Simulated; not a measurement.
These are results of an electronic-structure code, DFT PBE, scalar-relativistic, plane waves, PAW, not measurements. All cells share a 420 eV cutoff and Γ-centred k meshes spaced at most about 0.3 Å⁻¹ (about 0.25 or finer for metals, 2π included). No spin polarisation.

These are static total energies at zero pressure.

Two forms of Be3Cd2O3 were relaxed alike.

A.

Space group P-6m2 (No. 187). a = 2.750 Å, b = 2.750 Å, c = 17.473 Å, α = 90.00°, β = 90.00°, γ = 120.00°
```
atom  site  symmetry       x       y       z
  Be    2h       3m.  0.3333  0.6667  0.8464
  Be    1a      -6m2  0.0000  0.0000  0.0000
  Cd    2i       3m.  0.6667  0.3333  0.5990
   O    2g       3m.  0.0000  0.0000  0.8451
   O    1c      -6m2  0.3333  0.6667  0.0000
```

B.

Space group P3m1 (No. 156). a = 2.740 Å, b = 2.740 Å, c = 20.310 Å, α = 90.00°, β = 90.00°, γ = 120.00°
| atom | site | symmetry | x | y | z |
| --- | --- | --- | --- | --- | --- |
| Be | 1b | 3m. | 0.3333 | 0.6667 | 0.4345 |
| Be | 1c | 3m. | 0.6667 | 0.3333 | 0.5656 |
| Be | 1b | 3m. | 0.3333 | 0.6667 | 0.0000 |
| Cd | 1a | 3m. | 0.0000 | 0.0000 | 0.2156 |
| Cd | 1a | 3m. | 0.0000 | 0.0000 | 0.7844 |
| O | 1c | 3m. | 0.6667 | 0.3333 | 0.4332 |
| O | 1b | 3m. | 0.3333 | 0.6667 | 0.5668 |
| O | 1c | 3m. | 0.6667 | 0.3333 | 0.0000 |

Question: Which is lower in energy, and by how much?

Answer: A is lower, by 21 meV/atom. A has space group P-6m2 (No. 187), 14.3 Å³/atom and no gap on its mesh; B has space group P3m1 (No. 156), 16.5 Å³/atom and no gap. Counting O atoms around Be and Cd (those within 1.25 times the shortest such distance or 1.15 times the sum of covalent radii; a plus sign parts nearer from farther groups; the shortest distance is added where it is long for a bond), A has Be 3, Cd 3+3 from 4.6 Å and B has Be 3, Cd 6+6 from 4.7 Å. In A, around Be on a site of symmetry 3m lie 3 O at 1.59 Å; Cd has 6 Cd at 2.75 Å and 1 Cd at 3.46 Å; around O on a site of symmetry 3m lie 3 Be at 1.59 Å; 2 more sites not described. In B, around Be on its first site lie 3 O at 1.58 Å; Cd on its first site is surrounded by 6 Cd at 2.74 Å; O on its first site has 3 Be at 1.58 Å; 5 more sites not described. Both come from invented guesses. The lowest form computed isn't among them: it has space group P3m1 (No. 156), 14.2 Å³/atom and lies 5 meV/atom below the best shown.

For metals, differences of a few meV/atom aren't resolved. No dispersion correction is applied, so the spacing and binding between layers, chains or molecules are poorly described (P-6m2, P3m1), and this can change margins and order among such cells. Cells relaxed within their symmetry can be saddle points. Some structure types and database cells were kept out of the candidates from the start, so a known form may be missing.
